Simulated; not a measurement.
Theory: DFT PBE, scalar-relativistic, plane waves, PAW. All cells share a 420 eV cutoff and Γ-centred k meshes spaced about 0.3 Å⁻¹ or finer (0.25 for metals, 2π included). No spin polarisation.

Temperature and zero-point effects are left out.

Two forms of Be2ZnSe were relaxed alike.

A.

```yaml
crystal:
  lattice:
    - [1.87092, -5.39669, 0.00000]
    - [1.87092, 5.39669, 0.00000]
    - [0.00000, 0.00000, 5.65641]
  atoms:
    - { symbol: Be, position: [0.89818, 0.10182, 0.94834] }
    - { symbol: Be, position: [0.10182, 0.89818, 0.05166] }
    - { symbol: Be, position: [0.89818, 0.10182, 0.55166] }
    - { symbol: Be, position: [0.10182, 0.89818, 0.44834] }
    - { symbol: Zn, position: [0.50954, 0.49046, 0.75000] }
    - { symbol: Zn, position: [0.49046, 0.50954, 0.25000] }
    - { symbol: Se, position: [0.22582, 0.77418, 0.75000] }
    - { symbol: Se, position: [0.77418, 0.22582, 0.25000] }
```

B.

```yaml
crystal:
  lattice:
    - [3.51788, 0.00000, 0.00000]
    - [0.00000, 3.56358, 0.00000]
    - [0.00000, 0.00000, 9.54554]
  atoms:
    - { symbol: Be, position: [0.50000, 0.00000, 0.17340] }
    - { symbol: Be, position: [0.00000, 0.50000, 0.45014] }
    - { symbol: Be, position: [0.00000, 0.50000, 0.85483] }
    - { symbol: Be, position: [0.50000, 0.00000, 0.81984] }
    - { symbol: Zn, position: [0.00000, 0.00000, 0.62364] }
    - { symbol: Zn, position: [0.50000, 0.50000, 0.67088] }
    - { symbol: Se, position: [0.00000, 0.00000, 0.01875] }
    - { symbol: Se, position: [0.50000, 0.50000, 0.30653] }
```

Task: Which is lower in energy, and by how much?

Result: B is lower, by 143 meV/atom. A has space group Cmcm (No. 63), 14.3 Å³/atom and no gap on its mesh; B has space group Pmm2 (No. 25), 15.0 Å³/atom and no gap. Counting Be or Zn atoms around Se (for each partner element, those within 1.25 times its shortest distance or 1.15 times the sum of covalent radii, where it is the nearest in units of that sum or under 1.3; a plus sign parts groups by distance over the sum of covalent radii; a slash parts the counts of unlike sites), A has Se 2+3 and B has Se 4/6. The lower one is the more open, so pressure narrows the difference. In A, Be is surrounded by 1 Se at 2.17 Å, 2 Be at 2.24–2.27 Å, 2 Zn at 2.49 Å and 2 Zn at 2.72 Å; Zn has 4 Be at 2.49 Å, 4 Be at 2.72 Å, 2 Zn at 2.84 Å and 3 Se at 2.99–3.06 Å; around Se lie 2 Be at 2.17 Å, 4 Be at 2.87 Å and 3 Zn at 2.99–3.06 Å. In B, around Be on its first site lie 4 Se at 2.19–2.30 Å, 9 Be at 3.37–3.64 Å and 4 Be at 3.94 Å; Zn on its first site has 4 Be at 2.43–2.57 Å, 4 Zn at 2.54 Å and 2 Be at 2.84 Å; Se on its first site is surrounded by 4 Be at 2.30–2.37 Å and 2 Be at 2.59 Å; 5 more sites not described. Both come from trial cells of a structure search, whose lowest cell (P3, 15.9 Å³/atom) lies 136 meV/atom below the lower of the two.

Cells relaxed within their symmetry can be saddle points. Some types were kept out of the candidates beforehand, so the set may lack a known form.

Cost: 3 of the runs behind this (PBE cell relaxation; inputs of 8 to 12 atoms) took 1.8 to 7.2 min of wall time each, on one thread of Intel Xeon 6975P-C (Granite Rapids). Launch command: `dft run input.yaml --threads 1 --pin off --max-ram 2560MiB --backend cpu --events-out ev --progress --plain --runs-dir out`. The hosts were shared, so the times are rough. The program was a development build.
